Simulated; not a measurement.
**Charge transition levels of Fe started on a Ba site in cubic perovskite BaZrO3**

Supercell of 40 atoms (a = 8.362 Å, b = 8.362 Å, c = 8.362 Å, α = 90.00°, β = 90.00°, γ = 90.00°), the single k point (¼, ¼, ¼) without its symmetry partners, the program with PAW and plane waves, without spin–orbit coupling. Each charge state was relaxed with PBEsol; other functionals are single points on PBEsol atoms; where several starts ran, each row takes the lowest. The valence top and gap of the host come from its small cell on a dense mesh, with the band extrema sought between the mesh points, lined up by the mean potential. Energies hold the monopole and alignment terms (assumed dielectric constant 40) and put the Fermi level at the host's valence top.

PBEsol (host gap 3.17 eV):

```tsv
charge	energy less that of q = +1 (eV)	moment (μB)	nearest atoms to the placed atom or the middle of the vacant sites (Å)
+1	0.000	3.0	O 1.84, O 1.84, O 1.84, O 1.84, Ba 2.97, Zr 3.05
0	1.946	4.0	O 1.99, O 2.01, O 2.01, O 2.03, Ba 3.06, Zr 3.07
−1	4.549	3.0	O 1.96, O 1.96, O 2.07, O 2.70, Zr 2.81, Zr 2.83
```

Task: Where do the PBEsol transition levels lie? A level (q/q′) is [E(q′) − E(q)]/(q − q′).

Result: Among the charges computed, from the valence top: (+1/0) at 1.95 eV; (0/−1) at 2.60 eV.

r²SCAN (host gap 3.78 eV):

```tsv
charge	energy less that of q = +1 (eV)	moment (μB)	nearest atoms to the placed atom or the middle of the vacant sites (Å)
+1	0.000	3.0	O 1.84, O 1.84, O 1.84, O 1.84, Ba 2.97, Zr 3.05
0	1.742	4.0	O 1.99, O 2.01, O 2.01, O 2.03, Ba 3.06, Zr 3.07
−1	5.007	3.0	O 1.96, O 1.96, O 2.07, O 2.70, Zr 2.81, Zr 2.83
```

Task: Where do the r²SCAN transition levels lie? A level (q/q′) is [E(q′) − E(q)]/(q − q′).

Result: Among the charges computed, from the valence top: (+1/0) at 1.74 eV; (0/−1) at 3.26 eV.

Each state relaxed from few starts and may have missed a lower structure; the structure can change with the charge, also beyond the atoms listed.

The alignment term reaches 0.45 eV here, and the levels are uncertain by a good part of that.

The ideal cubic host may itself distort around the defect, which enters these energies.

Wall time of the runs: PBEsol single point (7 runs), 1.1 to 9.9 s each on 2 to 8 threads, plus one NVIDIA GB300 GPU for 2 of the runs; r2SCAN single point (10 runs), 1.3 to 24 s each on 2 to 8 threads, plus one NVIDIA GB200 or GB300 GPU for 5 of the runs; PBEsol relaxation (3 runs, 40 atoms), 15 to 25 s each on one NVIDIA GB200 GPU, with 8 threads. They ran on 2 to 8 threads of Arm Neoverse V2 (where recorded), plus one NVIDIA GB200 or GB300 GPU for 10 of the runs. Each time covers all that its run computed. Some machines were shared, so the times are rough. The program was a development build.
